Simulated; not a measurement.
The calculation used DFT PBE, scalar-relativistic, plane waves, PAW. All cells share a 420 eV cutoff and Γ-centred k meshes spaced about 0.3 Å⁻¹ or finer (0.25 for metals, 2π included). No spin polarisation.

These are static total energies at zero pressure.

Two relaxed structures of Mg₂ZnTeS₂:

A.

```cif
data_structure
_symmetry_space_group_name_H-M 'I4/mmm'
_symmetry_Int_Tables_number 139
_cell_length_a 3.8043
_cell_length_b 3.8043
_cell_length_c 17.0017
_cell_angle_alpha 90.000
_cell_angle_beta 90.000
_cell_angle_gamma 90.000
_cell_volume 246.06
loop_
_atom_site_label
_atom_site_type_symbol
_atom_site_symmetry_multiplicity
_atom_site_Wyckoff_symbol
_atom_site_fract_x
_atom_site_fract_y
_atom_site_fract_z
_atom_site_occupancy
Mg1 Mg 4 e 0.50000 0.50000 0.32036 1
Zn1 Zn 2 b 0.50000 0.50000 0.00000 1
Te1 Te 2 a 0.00000 0.00000 0.00000 1
S1 S 4 e 0.50000 0.50000 0.17101 1
```

B.

```cif
data_structure
_symmetry_space_group_name_H-M 'P3m1'
_symmetry_Int_Tables_number 156
_cell_length_a 4.1327
_cell_length_b 4.1327
_cell_length_c 10.2772
_cell_angle_alpha 90.000
_cell_angle_beta 90.000
_cell_angle_gamma 120.000
_cell_volume 152.01
loop_
_atom_site_label
_atom_site_type_symbol
_atom_site_symmetry_multiplicity
_atom_site_Wyckoff_symbol
_atom_site_fract_x
_atom_site_fract_y
_atom_site_fract_z
_atom_site_occupancy
Mg1 Mg 1 b 0.33333 0.66667 0.35799 1
Mg2 Mg 1 c 0.66667 0.33333 0.67152 1
Zn1 Zn 1 a 0.00000 0.00000 0.97726 1
Te1 Te 1 a 0.00000 0.00000 0.23517 1
S1 S 1 c 0.66667 0.33333 0.91116 1
S2 S 1 b 0.33333 0.66667 0.59690 1
```

**Question.** Which is lower in energy, and by how much?

**Answer.** B is lower, by 51 meV/atom. A has space group I4/mmm (No. 139), 20.5 Å³/atom and no gap on its mesh; B has space group P3m1 (No. 156), 25.3 Å³/atom and a gap of 0.45 eV. Counting S or Te atoms around Mg and Zn (for each partner element, those within 1.25 times its shortest distance or 1.15 times the sum of covalent radii, where it is the nearest in units of that sum or under 1.3; a plus sign parts groups by distance over the sum of covalent radii), A has Mg 6, Zn 4+2 and B has Mg 4, Zn 4. The lower one is the more open, so pressure narrows the difference. In A, around Mg lie 1 S at 2.54 Å, 4 S at 2.69 Å and 1 Te at 3.05 Å; Zn is surrounded by 4 Te at 2.69 Å and 2 S at 2.91 Å; Te is surrounded by 4 Zn at 2.69 Å and 2 Mg at 3.05 Å; S is surrounded by 1 Mg at 2.54 Å, 4 Mg at 2.69 Å and 1 Zn at 2.91 Å. In B, Mg on its first site has 1 S at 2.46 Å and 3 Te at 2.70 Å; Zn is surrounded by 3 S at 2.48 Å and 1 Te at 2.65 Å; around Te lie 1 Zn at 2.65 Å and 3 Mg at 2.70 Å; around S on its first site lie 1 Mg at 2.46 Å and 3 Zn at 2.48 Å; 2 more sites not described. Both come from trial cells of a structure search, whose lowest cell (Cmc2_1, 25.2 Å³/atom) lies 86 meV/atom below the lower of the two.

Spin–orbit coupling, which can matter for Te, is left out. Kohn–Sham gaps at this level usually fall short of measured ones. The missing spin–orbit coupling can work the other way here. With atoms moved at random, B came back. A had no clear such test and can be a saddle point. Some structure types and database cells were kept out of the candidates from the start, so a known form may be missing.

Cost: 3 of the runs behind this (PBE cell relaxation; inputs of 6 to 12 atoms) needed 96 s to 4.2 min of wall time each, on one thread of Intel Xeon 6975P-C (Granite Rapids). Launch command: `dft run input.yaml --threads 1 --pin off --max-ram 2560MiB --backend cpu --events-out ev --progress --plain --runs-dir out`. The hosts were shared, and the program was a development build.
